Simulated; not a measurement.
Si started on an O site in monoclinic HfO2, 96 atoms, charge −1 (first site at 0.276, 0.629, 0.510 in fractions of the cell)

All numbers come from an electronic-structure code (PAW, plane waves, no spin–orbit coupling) at the single k point (¼, ¼, ¼) without its symmetry partners. The atoms were relaxed with PBEsol in a fixed cell; other functionals are single points on those atoms unless said otherwise. The valence top and gap of the host come from its small cell on a dense mesh, with the band extrema sought between the mesh points, lined up by the mean potential, PBEsol gap 3.97 eV, HSE06 gap 5.67 eV, r²SCAN gap 4.58 eV. The charge correction uses an assumed dielectric constant of 18.

Cell: a = 10.192 Å, b = 10.353 Å, c = 10.541 Å, α = 90.00°, β = 99.61°, γ = 90.00°.

Nearest atoms after relaxation, from the placed atom (for vacancies from the middle of the vacant sites): Hf at 2.34 Å, Hf at 2.40 Å, O at 2.51 Å, Hf at 2.54 Å, Hf at 2.61 Å, O at 2.73 Å, O at 2.73 Å, O at 2.78 Å.

Chemical potentials μ are those of reference phases of the elements at zero temperature by the same functional (the usual solids, diamond for C, grey Sn, and the molecules H2, N2, O2, F2, Cl2, Br2 and S8).

```tsv
functional	E(defect) − E(host) − Σ nμ + q·E_VBM (eV)	monopole (eV)	alignment (eV)	formation energy at E_F = VBM (eV)	moment (μB)	wall time, shared host
PBEsol	14.70	0.11	0.01	14.82	1.0	26 s on NVIDIA GB300 (relaxation)
HSE06	16.75	0.11	0.02	16.88	1.0	2.9 min on NVIDIA GB300
r²SCAN	16.01	0.11	0.01	16.13	1.0	17 s on NVIDIA GB300
```

HSE06 one-electron levels near the gap (the ten most localised at most), from the host's valence top, not corrected for the charge's images:

| level (eV) | spin | filling | atoms sharing it | element of the atom with most weight |
| --- | --- | --- | --- | --- |
| -0.10 | up | 1.00 | 23.5 | O |
| -0.08 | down | 1.00 | 26.9 | O |
| -0.04 | up | 1.00 | 24.3 | O |
| -0.03 | down | 1.00 | 29.1 | spread |
| 2.74 | up | 1.00 | 5.0 | Si |
| 2.92 | down | 1.00 | 5.0 | Si |
| 3.10 | up | 1.00 | 5.0 | Si |
| 3.22 | up | 1.00 | 5.6 | Si |
| 3.30 | down | 1.00 | 5.6 | Si |
| 4.95 | down | 0.00 | 6.7 | Si |

r²SCAN one-electron levels near the gap (the ten most localised at most), from the host's valence top, not corrected for the charge's images:

| level (eV) | spin | filling | atoms sharing it | element of the atom with most weight |
| --- | --- | --- | --- | --- |
| -0.09 | up | 1.00 | 23.4 | O |
| -0.08 | down | 1.00 | 25.3 | O |
| -0.04 | up | 1.00 | 24.3 | O |
| -0.03 | down | 1.00 | 27.0 | O |
| 2.37 | up | 1.00 | 5.3 | Si |
| 2.50 | down | 1.00 | 5.2 | Si |
| 2.64 | up | 1.00 | 5.2 | Si |
| 2.76 | up | 1.00 | 6.1 | Si |
| 2.82 | down | 1.00 | 5.9 | Si |
| 3.96 | down | 0.00 | 7.1 | Si |

All elements are taken at their own reference at once; growth conditions shift these energies, within the limits that competing phases set.

One k point and a cell of this size can leave errors of several tenths of an eV in such numbers.
